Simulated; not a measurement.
LaBi in the zincblende structure, relaxed with r2SCAN. The symmetry is F-43m (No. 216, cubic); a = 7.388 Å in the conventional setting, 50.41 Å³ an atom. Around La lie 4 Bi at 3.20 Å; around Bi lie 4 La at 3.20 Å.

The axes x, y and z are those of this cell:
```yaml
crystal:
  lattice:
    - [0.00000, 3.69402, 3.69402]
    - [3.69402, 0.00000, 3.69402]
    - [3.69402, 3.69402, 0.00000]
  atoms:
    - { symbol: La, position: [0.00000, 0.00000, 0.00000] }
    - { symbol: Bi, position: [0.25000, 0.25000, 0.25000] }
```

Unstrained: HSE06 gives a direct gap of 1.738 eV at W. Meshes: HSE06 4×4×4. Strains are changes of length per length. After each strain the atoms were relaxed again with r2SCAN within the symmetry that the strain leaves, so tilts or polar shifts that break it weren't tested; points keep the names that they have in the unstrained zone. All values are calculated for a non-magnetic cell, which may be hypothetical.

Task: Apply uniaxial +5.83 % along x, other directions held. How far does the gap move, against the unstrained cell?

Result: HSE06: the gap goes from 1.738 to 1.660 eV (-0.078 eV); the edges move from W to X.

Task: Estimate what isotropic -2.74 % on every length does to the gap.

Result: HSE06: the gap goes from 1.738 to 1.642 eV (-0.096 eV).

Spin-orbit coupling is left out; in compounds of Pb, Bi, Tl or Hg it can lower a gap by up to about 1 eV, split its edges or invert the bands.

The meshes of the hybrids are coarse, so their gaps aren't converged to the digits shown.

Cost: 3 timed runs behind this (HSE06 single point; inputs of 2 atoms) needed 39 to 59 s of wall time each, on 2 to 4 threads of Arm Neoverse V2 (where recorded). Launch command of the longest: `dft run input.yaml --threads 4 --pin off --max-ram 3686MiB --backend cpu --events-out ev --progress --plain --runs-dir out`. Some hosts were shared, so the times are rough. The program was a development build.
